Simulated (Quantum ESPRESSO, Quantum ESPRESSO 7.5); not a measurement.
# Ionisation energy and electron affinity at C(110)

How deep do the band edges lie under the vacuum at C(110), and what does relaxation change?

Calculated with Quantum ESPRESSO 7.5; plane-wave DFT, PBE, GBRV ultrasoft pseudopotentials.

## (1) Starting point

The cell holds 18 atoms: 18 C. Its edges and angles: a = 3.570 Å, b = 2.524 Å, c = 26.097 Å, α = 90.0°, β = 90.0°, γ = 90.0°. It derives from C. Vacuum lies along c.

## (2) Self-consistent run of the ideal slab

First the slab as cut from the crystal, for comparison.

Contents of ideal.in:

```
&control
  prefix = 'ideal'
  outdir = './out'
  pseudo_dir = './pseudo'
  calculation = 'scf'
  tprnfor = .true.
/
&system
  ibrav = 0
  nat = 18
  ntyp = 1
  ecutwfc = 40
  ecutrho = 200
  occupations = 'smearing'
  smearing = 'fd'
  degauss = 0.002
/
&electrons
  conv_thr = 1e-07
  mixing_beta = 0.4
  electron_maxstep = 120
  mixing_mode = 'plain'
/
ATOMIC_SPECIES
  C   12.0110  c_pbe_v1.2.uspp.F.UPF
CELL_PARAMETERS angstrom
  3.57000000000000 0.00000000000000 0.00000000000000
  0.00000000000000 2.52437120883597 0.00000000000000
  0.00000000000000 0.00000000000000 26.09748483534390
ATOMIC_POSITIONS crystal
  C   0.000000000000 0.000000000000 0.306542950421
  C   0.250000000000 0.500000000000 0.306542950421
  C   0.500000000000 0.500000000000 0.354907212816
  C   0.750000000000 0.000000000000 0.354907212816
  C   0.000000000000 0.000000000000 0.403271475211
  C   0.250000000000 0.500000000000 0.403271475211
  C   0.500000000000 0.500000000000 0.451635737605
  C   0.750000000000 0.000000000000 0.451635737605
  C   0.000000000000 0.000000000000 0.500000000000
  C   0.250000000000 0.500000000000 0.500000000000
  C   0.500000000000 0.500000000000 0.548364262395
  C   0.750000000000 0.000000000000 0.548364262395
  C   0.000000000000 0.000000000000 0.596728524789
  C   0.250000000000 0.500000000000 0.596728524789
  C   0.500000000000 0.500000000000 0.645092787184
  C   0.750000000000 0.000000000000 0.645092787184
  C   0.000000000000 0.000000000000 0.693457049579
  C   0.250000000000 0.500000000000 0.693457049579
K_POINTS automatic
  4 6 1 0 0 0
```

Run with:

```sh
$ OMP_NUM_THREADS=1 mpirun -n 4 pw.x -nk 2 -in ideal.in > ideal.out
```

Log:

```text
Program PWSCF v.7.5 starts
[citation notice left out]

     Parallel version (MPI & OpenMP), running on       4 processor cores
     Number of MPI processes:                 4
     Threads/MPI process:                     1

     MPI processes distributed on     1 nodes
[...]
Current dimensions of program PWSCF are:
     Max number of different atomic species (ntypx) = 10
     Max number of k-points (npk) =  40000
     Max angular momentum in pseudopotentials (lmaxx) =  4
     Message from routine setup:
     using ibrav=0 with symmetry is DISCOURAGED, use correct ibrav instead

     K-points division:     npool     =       2
     R & G space division:  proc/nbgrp/npool/nimage =       2
     Subspace diagonalization in iterative solution of the eigenvalue problem:
     a serial algorithm will be used

     Parallelization info
     --------------------
     sticks:   dense  smooth     PW     G-vecs:    dense   smooth      PW
     Min         257     204     66                37919    27160    4898
     Max         258     205     67                37938    27195    4913
     Sum         515     409    133                75857    54355    9811

     Using Slab Decomposition

     bravais-lattice index     =            0
     lattice parameter (alat)  =       6.7463  a.u.
     unit-cell volume          =    1587.1453 (a.u.)^3
     number of atoms/cell      =           18
     number of atomic types    =            1
     number of electrons       =        72.00
     number of Kohn-Sham states=           43
     kinetic-energy cutoff     =      40.0000  Ry
     charge density cutoff     =     200.0000  Ry
     scf convergence threshold =      1.0E-07
     mixing beta               =       0.4000
     number of iterations used =            8  plain     mixing
     Exchange-correlation= SLA  PW   PBE  PBE
                           (   1   4   3   4   0   0   0)

     celldm(1)=   6.746322  celldm(2)=   0.000000  celldm(3)=   0.000000
     celldm(4)=   0.000000  celldm(5)=   0.000000  celldm(6)=   0.000000

     crystal axes: (cart. coord. in units of alat)
               a(1) = (   1.000000   0.000000   0.000000 )
               a(2) = (   0.000000   0.707107   0.000000 )
               a(3) = (   0.000000   0.000000   7.310220 )

     reciprocal axes: (cart. coord. in units 2 pi/alat)
               b(1) = (  1.000000  0.000000  0.000000 )
               b(2) = (  0.000000  1.414214  0.000000 )
               b(3) = (  0.000000  0.000000  0.136795 )

     PseudoPot. # 1 for C  read from file:
     ./pseudo/c_pbe_v1.2.uspp.F.UPF
     Pseudo is Ultrasoft + core correction, Zval =  4.0
     Generated by new atomic code, or converted to UPF format
     Using radial grid of  721 points,  4 beta functions with:
                l(1) =   0
                l(2) =   0
                l(3) =   1
                l(4) =   1
     Q(r) pseudized with  8 coefficients,  rinner =    1.100   1.100   1.100

     atomic species   valence    mass     pseudopotential
     C                 4.00    12.01100     C ( 1.00)

      8 Sym. Ops., with inversion, found ( 4 have fractional translation)

   Cartesian axes

     site n.     atom                  positions (alat units)
         1        C      tau(   1) = (   0.0000000   0.0000000   2.2408964  )
         2        C      tau(   2) = (   0.2500000   0.3535534   2.2408964  )
         3        C      tau(   3) = (   0.5000000   0.3535534   2.5944497  )
         4        C      tau(   4) = (   0.7500000   0.0000000   2.5944497  )
         5        C      tau(   5) = (   0.0000000   0.0000000   2.9480031  )
         6        C      tau(   6) = (   0.2500000   0.3535534   2.9480031  )
         7        C      tau(   7) = (   0.5000000   0.3535534   3.3015565  )
         8        C      tau(   8) = (   0.7500000   0.0000000   3.3015565  )
         9        C      tau(   9) = (   0.0000000   0.0000000   3.6551099  )
        10        C      tau(  10) = (   0.2500000   0.3535534   3.6551099  )
        11        C      tau(  11) = (   0.5000000   0.3535534   4.0086633  )
        12        C      tau(  12) = (   0.7500000   0.0000000   4.0086633  )
        13        C      tau(  13) = (   0.0000000   0.0000000   4.3622167  )
        14        C      tau(  14) = (   0.2500000   0.3535534   4.3622167  )
        15        C      tau(  15) = (   0.5000000   0.3535534   4.7157701  )
        16        C      tau(  16) = (   0.7500000   0.0000000   4.7157701  )
        17        C      tau(  17) = (   0.0000000   0.0000000   5.0693235  )
        18        C      tau(  18) = (   0.2500000   0.3535534   5.0693235  )

     number of k points=    12  Fermi-Dirac smearing, width (Ry)=  0.0020
                       cart. coord. in units 2pi/alat
        k(    1) = (   0.0000000   0.0000000   0.0000000), wk =   0.0833333
        k(    2) = (   0.0000000   0.2357023   0.0000000), wk =   0.1666667
        k(    3) = (   0.0000000   0.4714045   0.0000000), wk =   0.1666667
        k(    4) = (   0.0000000  -0.7071068   0.0000000), wk =   0.0833333
        k(    5) = (   0.2500000   0.0000000   0.0000000), wk =   0.1666667
        k(    6) = (   0.2500000   0.2357023   0.0000000), wk =   0.3333333
        k(    7) = (   0.2500000   0.4714045   0.0000000), wk =   0.3333333
        k(    8) = (   0.2500000  -0.7071068   0.0000000), wk =   0.1666667
        k(    9) = (  -0.5000000   0.0000000   0.0000000), wk =   0.0833333
        k(   10) = (  -0.5000000   0.2357023   0.0000000), wk =   0.1666667
        k(   11) = (  -0.5000000   0.4714045   0.0000000), wk =   0.1666667
        k(   12) = (  -0.5000000  -0.7071068   0.0000000), wk =   0.0833333

     Dense  grid:    75857 G-vectors     FFT dimensions: (  32,  24, 225)

     Smooth grid:    54355 G-vectors     FFT dimensions: (  32,  20, 200)

     Estimated max dynamical RAM per process >      72.77 MB

     Estimated total dynamical RAM >     272.58 MB

     Initial potential from superposition of free atoms

     starting charge      71.9993, renormalised to      72.0000

     negative rho (up, down):  6.528E-04 0.000E+00
     Starting wfcs are   72 randomized atomic wfcs

     total cpu time spent up to now is        1.0 secs

     per-process dynamical memory:    51.8 Mb

     Self-consistent Calculation

     iteration #  1     ecut=    40.00 Ry     beta= 0.40
     Davidson diagonalization with overlap
     ethr =  1.00E-02,  avg # of iterations =  2.3

     negative rho (up, down):  2.768E-04 0.000E+00

     total cpu time spent up to now is        2.9 secs

     total energy              =    -206.11209227 Ry
     estimated scf accuracy    <       0.99551113 Ry

     iteration #  2     ecut=    40.00 Ry     beta= 0.40
[...]
negative rho (up, down):  1.169E-04 0.000E+00

[...]
total energy              =    -206.05949084 Ry
     estimated scf accuracy    <       0.25785109 Ry

     iteration #  3     ecut=    40.00 Ry     beta= 0.40
[...]
negative rho (up, down):  7.179E-05 0.000E+00

[...]
total energy              =    -206.05996049 Ry
     estimated scf accuracy    <       0.13791330 Ry

     iteration #  4     ecut=    40.00 Ry     beta= 0.40
[...]
negative rho (up, down):  9.866E-05 0.000E+00

[...]
total energy              =    -206.08214029 Ry
     estimated scf accuracy    <       0.01026398 Ry

     iteration #  5     ecut=    40.00 Ry     beta= 0.40
[...]
negative rho (up, down):  1.356E-04 0.000E+00

[...]
total energy              =    -206.08389616 Ry
     estimated scf accuracy    <       0.00084351 Ry

     iteration #  6     ecut=    40.00 Ry     beta= 0.40
[...]
negative rho (up, down):  1.614E-04 0.000E+00

[...]
total energy              =    -206.08401148 Ry
     estimated scf accuracy    <       0.00013645 Ry

     iteration #  7     ecut=    40.00 Ry     beta= 0.40
[...]
negative rho (up, down):  1.759E-04 0.000E+00

[...]
total energy              =    -206.08402557 Ry
     estimated scf accuracy    <       0.00000983 Ry

     iteration #  8     ecut=    40.00 Ry     beta= 0.40
[...]
negative rho (up, down):  1.846E-04 0.000E+00

[...]
total energy              =    -206.08402835 Ry
     estimated scf accuracy    <       0.00000053 Ry

     iteration #  9     ecut=    40.00 Ry     beta= 0.40
[...]
negative rho (up, down):  1.987E-04 0.000E+00

[...]
End of self-consistent calculation

          k = 0.0000 0.0000 0.0000 (  6783 PWs)   bands (ev):

   -19.2614 -18.4820 -17.3781 -15.9648 -14.2877 -12.5052 -11.0497 -10.6038
   -10.5687 -10.3893  -9.8906  -8.8587  -7.5011  -6.9219  -6.7465  -5.8287
    -5.4916  -5.1750  -4.1661  -3.9684  -3.8869  -3.5183  -3.1644  -2.6673
    -1.7423  -1.6787  -1.6617  -0.5771  -0.0024   0.4286   0.4375   1.2423
     1.8445   1.8449   1.9739   2.3484   4.3827   4.7088   6.9013   7.5420
     7.5793   7.7362   8.0247

          k = 0.0000 0.2357 0.0000 (  6795 PWs)   bands (ev):

   -18.7520 -17.9756 -16.8765 -15.4701 -13.8026 -12.0348 -10.5985 -10.5154
   -10.1133  -9.9431  -9.8161  -8.8031  -7.4682  -6.5028  -6.3393  -6.1041
    -5.8224  -5.4186  -5.1040  -4.8381  -4.5181  -3.9146  -3.6708  -3.4645
    -2.9633  -2.3700  -1.8069  -1.6937  -1.3985  -0.7025  -0.5018  -0.1877
    -0.1522   0.2913   1.3681   1.3709   4.4567   4.6577   7.2203   7.3344
     8.0127   8.5556   8.6031

          k = 0.0000 0.4714 0.0000 (  6760 PWs)   bands (ev):

   -17.2425 -16.4757 -15.3917 -14.0060 -12.3665 -11.8881 -11.1743 -10.6389
   -10.1553  -9.2540  -8.8341  -8.7591  -8.6134  -7.2584  -7.2133  -6.5788
    -5.7353  -5.5191  -5.3869  -5.2667  -4.7950  -4.1751  -4.1023  -4.0809
    -3.9194  -3.6022  -3.5867  -3.1913  -3.0445  -2.9676  -2.7664  -2.5894
    -1.9743  -0.4861   1.0990   1.1616   3.7272   3.8463   6.6064   6.6748
     7.9834   8.1726   9.2649

          k = 0.0000-0.7071 0.0000 (  6790 PWs)   bands (ev):

   -14.8189 -14.8189 -14.0710 -14.0710 -13.0138 -13.0138 -11.6613 -11.6613
   -10.0612 -10.0612  -8.3809  -8.3809  -7.0523  -7.0523  -6.5491  -6.5491
    -6.4386  -6.4386  -5.5240  -5.5240  -5.0553  -5.0553  -4.5923  -4.5923
    -4.3658  -4.3658  -4.1983  -4.1983  -3.6107  -3.6107  -2.7934  -2.7934
    -1.8155  -1.8155   2.2297   2.2297   2.3158   2.3158   7.0948   7.0948
     7.1937   7.1938   8.5084

          k = 0.2500 0.0000 0.0000 (  6758 PWs)   bands (ev):

   -18.6888 -17.9147 -16.8223 -15.4371 -14.2492 -13.8624 -13.5760 -12.6485
   -12.4484  -9.8947  -9.4047  -8.2020  -7.5199  -6.6045  -6.3368  -4.7533
    -4.5472  -4.1911  -3.6206  -3.4953  -3.0113  -2.7829  -2.7618  -2.2360
    -1.3716  -1.3631  -1.3571  -0.5388  -0.0599   0.0335   0.1724   0.3646
     0.7801   0.7852   2.0016   2.2201   3.5449   3.5923   6.7427   7.8246
     8.0262   8.5458   8.8183

          k = 0.2500 0.2357 0.0000 (  6767 PWs)   bands (ev):

   -18.1831 -17.4125 -16.3258 -14.9490 -13.8043 -13.3889 -13.1384 -12.2119
   -11.9941  -9.4973  -9.0177  -7.8755  -7.3506  -7.2013  -6.2680  -5.3020
    -5.2274  -4.8640  -4.3250  -4.0296  -3.6226  -3.2092  -3.0065  -2.9259
    -2.6590  -2.4900  -2.2598  -2.2361  -1.8979  -1.5573  -1.1371  -0.8199
     0.0113   0.4528   1.8873   2.0563   3.7096   3.7437   8.2571   8.7388
     8.7533   9.1677   9.2848

[...]
the Fermi energy is     2.5573 ev

!    total energy              =    -206.08402862 Ry
     estimated scf accuracy    <       0.00000010 Ry
     smearing contrib. (-TS)   =      -0.00105873 Ry
     internal energy E=F+TS    =    -206.08296988 Ry

     The total energy is F=E-TS. E is the sum of the following terms:
     one-electron contribution =   -5230.40120819 Ry
     hartree contribution      =    2639.59839983 Ry
     xc contribution           =     -65.43971234 Ry
     ewald contribution        =    2450.15955081 Ry

     convergence has been achieved in   9 iterations

     negative rho (up, down):  1.987E-04 0.000E+00

     Forces acting on atoms (cartesian axes, Ry/au):

     atom    1 type  1   force =     0.18208298   -0.00000000    0.04275569
     atom    2 type  1   force =    -0.18208298    0.00000000    0.04275569
     atom    3 type  1   force =     0.03553344    0.00000000   -0.04281050
     atom    4 type  1   force =    -0.03553344    0.00000000   -0.04281050
     atom    5 type  1   force =     0.01492376    0.00000000   -0.00006295
     atom    6 type  1   force =    -0.01492376    0.00000000   -0.00006295
     atom    7 type  1   force =     0.00411167   -0.00000000   -0.00076805
     atom    8 type  1   force =    -0.00411167    0.00000000   -0.00076805
     atom    9 type  1   force =     0.00239065    0.00000000    0.00000000
     atom   10 type  1   force =    -0.00239065    0.00000000    0.00000000
     atom   11 type  1   force =     0.00411167   -0.00000000    0.00076805
     atom   12 type  1   force =    -0.00411167    0.00000000    0.00076805
     atom   13 type  1   force =     0.01492376   -0.00000000    0.00006295
     atom   14 type  1   force =    -0.01492376    0.00000000    0.00006295
     atom   15 type  1   force =     0.03553344    0.00000000    0.04281050
     atom   16 type  1   force =    -0.03553344   -0.00000000    0.04281050
     atom   17 type  1   force =     0.18208298    0.00000000   -0.04275569
     atom   18 type  1   force =    -0.18208298    0.00000000   -0.04275569

     Total force =     0.391513     Total SCF correction =     0.000775

[...]
=------------------------------------------------------------------------------=
   JOB DONE.
=------------------------------------------------------------------------------=
```

Wall time 17 s (4 MPI ranks of Arm Neoverse V1, shared host); peak memory 0.42 GiB; 68 s of CPU time.

Numbers from this step:

```
free energy             : -2803.9161 eV
energy at zero smearing : -2803.9088 eV
Fermi energy            : 2.557 eV
```

## (3) Electrostatic potential of the ideal slab

plot_num = 11 writes the bare and Hartree potential. It leaves out exchange and correlation, which fade slowly, so it flattens close to the surface.

Contents of ideal.pot.in:

```
&inputpp
  prefix = 'ideal'
  outdir = './out'
  filplot = 'ideal.pot.dat'
  plot_num = 11
/
```

Run with:

```sh
$ OMP_NUM_THREADS=1 mpirun -n 4 pp.x -in ideal.pot.in > ideal.pot.out
```

Log:

```text
[banner, memory and clock lines left out]
Program POST-PROC v.7.5 starts

          URL

     ./out/ideal.save/

     IMPORTANT: XC functional enforced from input :
     Exchange-correlation= PBE
                           (   1   4   3   4   0   0   0)
     Any further DFT definition will be discarded
     Please, verify this is what you really want

     negative rho (up, down):  1.987E-04 0.000E+00

     Calling punch_plot, plot_num =  11
     Writing data to file  ideal.pot.dat
     Message from routine chdens:
     namelist plot not found or invalid, exiting
```

Wall time 0.73 s (4 MPI ranks); peak memory 0.09 GiB; 2.6 s of CPU time.

This step gave:

| Item | Value |
| --- | --- |
| work function of the upper face | 6.022 eV |
| slope of the potential above | 1.97e-5 eV/Å |
| upper vacuum line continued to the top atoms, over the Fermi level | 6.022 eV |
| work function of the lower face | 6.022 eV |
| slope of the potential below | -3.54e-5 eV/Å |
| lower vacuum line continued to the bottom atoms, over the Fermi level | 6.022 eV |

## (4) Macroscopic average

A running mean over two layers gives the mean potential in the slab's middle.

Contents of ideal.avg.in:

```
1
ideal.pot.dat
1.0
414
3
4.7703702216
```

Run with:

```sh
$ OMP_NUM_THREADS=1 average.x < ideal.avg.in > ideal.avg.out
```

Log:

```text
[banner, memory and clock lines left out]
Program AVERAGE v.7.5 starts

          URL

     Reading header from file  ideal.pot.dat
     Reading data from file  ideal.pot.dat
     Output written to file avg.dat

[...]
```

It took 0.51 s on 1 MPI rank; peak memory 0.1 GiB.

Read from the output:

- average.x's running mean in the middle layers, on the run's own zero: -9.022 eV
- mean potential by an exact Fourier window in the middle layers, on the run's own zero: -9.023 eV

Electrostatic potential energy of an electron; zero at the Fermi level; window 2.5244 Å. Table of potential energy, running mean by z:

| z (Å) | potential energy, running mean (eV) |
| --- | --- |
| 0 | 6.02 |
| 1 | 6.02 |
| 2 | 6.02 |
| 3 | 6.02 |
| 4 | 6.02 |
| 5 | 6.00 |
| 6 | 5.49 |
| 7 | -0.390 |
| 8 | -6.55 |
| 9 | -10.8 |
| 10 | -11.3 |
| 11 | -11.5 |
| 12 | -11.6 |
| 13 | -11.6 |
| 14 | -11.6 |
| 15 | -11.5 |
| 16 | -11.4 |
| 17 | -10.9 |
| 18 | -7.38 |
| 19 | -1.02 |
| 20 | 5.31 |
| 21 | 5.99 |
| 22 | 6.02 |
| 23 | 6.02 |
| 24 | 6.02 |
| 25 | 6.02 |
| 26 | 6.02 |

[end of part 1 of 6]

[Logs are printed without paths, hosts, clocks, repeated set-up lines and the standing remarks that a program may print on its own settings, such as how far it seeks lower states.]

[Hosts, paths, dates, database ids (printed as entryN), source tags and the programs' standing remarks are cut or masked in the printed files.]

[Maps of the electrostatic potential energy from the unnamed code leave out the sawtooth potential of an applied field or a dipole correction, so their vacuum need not be flat; planar profiles and work functions include it.]
